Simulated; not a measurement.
## A plane-wave run on Fe2P2O7

Input file of the program:

```yaml
crystal:
  lattice:
    - [3.17023334, 4.04461231, 0.0]
    - [3.17023334, -4.04461231, 0.0]
    - [1.07190072, 0.0, -4.27371951]
  atoms:
    - { symbol: O, position: [0.0, 0.0, 0.0] }
    - { symbol: O, position: [0.388, 0.078, 0.29] }
    - { symbol: O, position: [0.922, 0.612, 0.71] }
    - { symbol: O, position: [0.612, 0.922, 0.71] }
    - { symbol: O, position: [0.078, 0.388, 0.29] }
    - { symbol: Fe, position: [0.306, 0.694, 0.5] }
    - { symbol: Fe, position: [0.694, 0.306, 0.5] }
    - { symbol: P, position: [0.217, 0.217, 0.105] }
    - { symbol: P, position: [0.783, 0.783, 0.895] }
    - { symbol: O, position: [0.405, 0.405, 0.778] }
    - { symbol: O, position: [0.595, 0.595, 0.222] }
  symmetry: { tolerance: 0.0003 }
kpoints:
  mp_grid: { grid: [5, 5, 6], shift: [0, 0, 0] }
  band_path:
    path:
      - [0.0, 0.0, 0.0]
      - [0.5, -0.5, 0.0]
      - [0.5, -0.5, -0.5]
      - [0.0, 0.0, -0.5]
      - [0.0, 0.0, 0.0]
      - [0.0, -0.5, -0.5]
      - [0.0, 0.0, 0.0]
      - [0.0, -0.5, 0.0]
    npoints: 10
magnetization:
  spin_polarized: false
scf:
  occupations: { method: tetrahedron }
  lower_state_search: "off"
  max_iter: 200
hamiltonian:
  pseudopotentials: { kind: paw }
  xc: r2scan
basis:
  ecutwfc: 500
  fft_grid_basis: typed
output:
  forces: true
  stress: true
  eigenvalues: true
  populations: true
  elf: true
  write_potential: true
  volumetric_format: npy
  dos:
    e_range: [-12, 8]
    de: 0.05
    projected: { site_lists: { Fe: [Fe], O: [O], P: [P] } }
checkpoint:
  read: saved_state
```

Run as

```sh
dft run input.yaml --threads 1 --pin off --max-ram 2560MiB --backend cpu --events-out ev --progress --plain --runs-dir out
```

The run starts from an earlier solution of this cell. 

Output (shortened):

```
Pseudopotentials: kind: paw
Pseudopotential: O, paw, valence charge 6, recommended cutoff 500 eV (meta_gga), O.paw
Pseudopotential: Fe, paw, valence charge 16, recommended cutoff 500 eV (meta_gga), Fe.paw
Pseudopotential: P, paw, valence charge 5, recommended cutoff 500 eV (meta_gga), P.paw
Functional definition: r2SCAN
  exchange = r2scan_x(k0 = k0, k1 = k1, a1 = a1)
  correlation = r2scan_c
Crystal: 11 atoms, lattice volume = 109.598 Å³
Basis set: ecut = 500 eV, 2781 PW (Γ), exchange–correlation on 160×160×144 points (64 copies of the dense FFT grid, shifted against one another)
Bands: 53, of which v1, the nominal top of the filled ones, is band 42 counted from 1 (41 counted from 0)
Symmetry: 4 space group operations
Space group: C2/m (ITA 12), of the structure as read, at distance tolerance 1.4e-3 Å
k-points: 48 of 150
Initial density: read from a saved state, or passed on in memory by an earlier SCF of this step, an earlier step, the calling program or the single point that the run made first
Functional: x = r2scan, c = r2scan; τ floored in thin density (d = 2e-4 eV/Å³)
Free energy (F): -14470.0071 eV
Harris-Foulkes:  -14470.0071 eV  (|F-HF|=1.67e-8)
Internal energy: -14470.0071 eV  (E = F + TS)
E sigma→0 (E₀):  -14470.0071 eV
Fermi energy:    10.3301 eV
--- Per-component energies (eV) ---
  E_band       = -767.5504
  E_kinetic    = 2101.3355
  E_local      = -8695.2315  (includes V_loc(G=0)·N_el)
  E_nonlocal   = 851.9735
  E_hartree    = 3513.9208
  E_xc         = -857.9483
  E_vxc        = -1207.3949  (∫ρ·V_xc dr)
  E_paw        = -5036.4415  (= ΣΔE_a)
  E_vpaw       = -923.8402  (= ΣTr[D̂ρ^β])
  E_aug_tail   = 0.0079  (compensation charges beyond the density's cutoff)
  E_vtau       = 77.7463  (kinetic-family band-sum trace: ∫τ·v_τ [+ j·A + Jᵃ·Aᵃ] dr)
  E_ewald      = -6346.6394
  E_core_change = -0.9842  (= ΣΔE_core)
  E_smearing   =  0.0000  (= −TS)
--- Forces (eV/Å), atoms counted from 1 ---
  atom   1  O      0.0000     0.0000     0.0000
  atom   2  O     -0.5536     0.2702     0.3996
  atom   3  O      0.5536     0.2702    -0.3996
  atom   4  O      0.5536    -0.2702    -0.3996
  atom   5  O     -0.5536    -0.2702     0.3996
  atom   6  Fe     0.0000     2.2751     0.0000
  atom   7  Fe     0.0000    -2.2751     0.0000
  atom   8  P      3.0503     0.0000     2.8132
  atom   9  P     -3.0503     0.0000    -2.8132
  atom  10  O     -3.1710     0.0000    -1.9469
  atom  11  O      3.1710     0.0000     1.9469
--- Stress (GPa, compression-positive) ---
       -3.2501       0.0000      -1.2541
        0.0000       8.1105       0.0000
       -1.2533       0.0000      -3.8529
  P = ⅓ Tr σ = 0.3358 GPa (3.358 kbar)
--- Löwdin populations: 11 sites ---
  site symbol       q [e]
     0      O      6.7664
     1      O      6.8066
     2      O      6.8066
     3      O      6.8066
     4      O      6.8066
     5     Fe     15.0020
     6     Fe     15.0020
     7      P      2.7558
     8      P      2.7558
     9      O      6.7939
    10      O      6.7939
  spilling = 0.0108 (of n_electrons = 84.0000)
```

Origin: a known structure type with other elements, at an estimated volume, so it need not be a known compound. Caveats: empty levels are not fully converged; forces and stress under tetrahedra may miss the slope of the energy; no spin polarisation, so a magnetic state may lie lower; atoms or cell far from equilibrium.

Cost: 69 s on 1 thread of Arm Neoverse V1, with other jobs on the host, peak memory 0.76 GiB (start from a saved density).
